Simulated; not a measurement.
Method: DFT PBE, scalar-relativistic, plane waves, PAW. Cutoff 420 eV, Γ-centred meshes of about 0.25 Å⁻¹ or finer for metals and 0.3 Å⁻¹ for insulators (2π included), Gaussian smearing. No spin polarisation.

These relaxed cells of Be₂CdS₃ all derive from the zinc-blende structure, more or less distorted, and differ in how Be and Cd are arranged on its sites.

Cell 1.

Space group Imm2 (No. 44). a = 3.616 Å, b = 11.008 Å, c = 5.299 Å, α = 90.00°, β = 90.00°, γ = 90.00°
```json
{"atom": "Be", "site": "4d", "symmetry": "m..", "x": "0.5000", "y": "0.1722", "z": "0.5016"}
{"atom": "Cd", "site": "2a", "symmetry": "mm2", "x": "0.0000", "y": "0.0000", "z": "0.0090"}
{"atom": "S", "site": "4d", "symmetry": "m..", "x": "0.5000", "y": "0.3103", "z": "0.7811"}
{"atom": "S", "site": "2b", "symmetry": "mm2", "x": "0.5000", "y": "0.0000", "z": "0.6757"}
```

Cell 2.

Space group Cc (No. 9). a = 6.359 Å, b = 11.138 Å, c = 6.278 Å, α = 90.00°, β = 107.93°, γ = 90.00°
| atom | site | symmetry | x | y | z |
| --- | --- | --- | --- | --- | --- |
| Be | 4a | 1 | 0.5039 | 0.0842 | 0.4995 |
| Be | 4a | 1 | 0.4957 | 0.2409 | 0.9973 |
| Cd | 4a | 1 | 0.0047 | 0.0878 | 0.0102 |
| S | 4a | 1 | 0.8468 | 0.1092 | 0.5929 |
| S | 4a | 1 | 0.4203 | 0.0791 | 0.1400 |
| S | 4a | 1 | 0.3537 | 0.2249 | 0.6351 |

Cell 3.

Space group I-4m2 (No. 119). a = 3.620 Å, b = 3.620 Å, c = 16.273 Å, α = 90.00°, β = 90.00°, γ = 90.00°
```json
{"atom": "Be", "site": "4e", "symmetry": "2mm.", "x": "0.5000", "y": "0.5000", "z": "0.1776"}
{"atom": "Cd", "site": "2a", "symmetry": "-4m2", "x": "0.0000", "y": "0.0000", "z": "0.0000"}
{"atom": "S", "site": "4f", "symmetry": "2mm.", "x": "0.0000", "y": "0.5000", "z": "0.1076"}
{"atom": "S", "site": "2d", "symmetry": "-4m2", "x": "0.5000", "y": "0.0000", "z": "0.2500"}
```

Question: Which ordering is lowest in energy, and how far above it lie the others?

Answer: Cell 1 (Imm2) is lowest; cell 2 (Cc) lies 7 meV/atom higher and cell 3 (I-4m2) lies 29 meV/atom higher. Cell 1, 17.6 Å³/atom, gap 2.68 eV on its mesh: Be is surrounded by 4 S at 2.11–2.16 Å; Cd is surrounded by 4 S at 2.53–2.54 Å; S on a site of symmetry m is surrounded by 3 Be at 2.12–2.16 Å and 1 Cd at 2.54 Å; S on a site of symmetry mm2 is surrounded by 2 Be at 2.11 Å and 2 Cd at 2.53 Å. Cell 2, 17.6 Å³/atom, gap 3.02 eV on its mesh: around Be on its first site lie 4 S at 2.09–2.16 Å; Be on its second site has 4 S at 2.10–2.21 Å; around Cd lie 4 S at 2.51–2.53 Å; S on its first site has 2 Be at 2.09–2.10 Å and 2 Cd at 2.51–2.53 Å; 2 more sites not described. Cell 3, 17.8 Å³/atom, gap 2.58 eV on its mesh: Be has 4 S at 2.14–2.16 Å; around Cd lie 4 S at 2.52 Å; S on a site of symmetry 2mm has 2 Be at 2.14 Å and 2 Cd at 2.52 Å; around S on a site of symmetry -4m2 lie 4 Be at 2.16 Å. Another cell of the search lies lower still, by 21 meV/atom.

Kohn–Sham gaps at this level usually fall short of measured ones. With atoms moved at random, cell 1 and cell 2 came back. Cell 3 had no clear such test and can be a saddle point. Other orderings may lie lower. Some types were kept out of the candidates beforehand, so the set may lack a known form.

Cost: 4 of the runs behind this (PBE cell relaxation; inputs of 6 to 12 atoms) took 81 to 99 s of wall time each, on one thread of Arm Neoverse V1. Launch command: `dft run input.yaml --threads 1 --pin off --max-ram 2560MiB --backend cpu --events-out ev --progress --plain --runs-dir out`. The hosts were shared, and the program was a development build.
